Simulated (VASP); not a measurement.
# Ta: self-consistent run

Ta, slab, 5 atoms in the cell. RPBE; PAW potentials Ta_pv (PBE set).

The cell is changed on purpose: last atom moved by 0.04 Å along z.

What the run is for: forces.

## Input

INCAR:
```
ADDGRID = False ; ALGO = Normal
DIPOL = 0.5 0.5 0.500 ; EDIFF = 1E-8
ENCUT = 550 ; GGA = RP
GGA_COMPAT = False ; IDIPOL = 3
ISIF = 0 ; ISMEAR = 1
KPAR = 2 ; LASPH = True
LCHARG = False ; LDIPOL = True
LREAL = False ; LWAVE = False
NBANDS = 54 ; NELM = 120
NELMDL = -8 ; PREC = Accurate
SIGMA = 0.05
```

KPOINTS:
```
Automatic mesh
0
Gamma
  16 16 1
  0 0 0
```

POSCAR:
```
Ta
1.0
    2.8601008575      0.0000000000      0.0000000000
   -0.9533669525      2.6965289483      0.0000000000
    0.0000000000      0.0000000000     24.3410502851
Ta
5
Direct
    0.5000000000      0.5000000000      0.3081214600
    0.0000000000      0.0000000000      0.4040607300
    0.5000000000      0.5000000000      0.5000000000
    0.0000000000      0.0000000000      0.5959392700
    0.5000000000      0.5000000000      0.6935218500
```

Commands:
```
cat potpaw_PBE.64/Ta_pv/POTCAR > POTCAR
mpirun -np 2 vasp_std > vasp.out
```

## Result

- Gap on the mesh (eV): 0.000
- Fermi level (eV): 0.406

The largest force is 0.557 eV/A.

VASP 6.6.1 took 522 s on 2 cores (Intel Xeon 6975P-C (Granite Rapids)), a shared host.
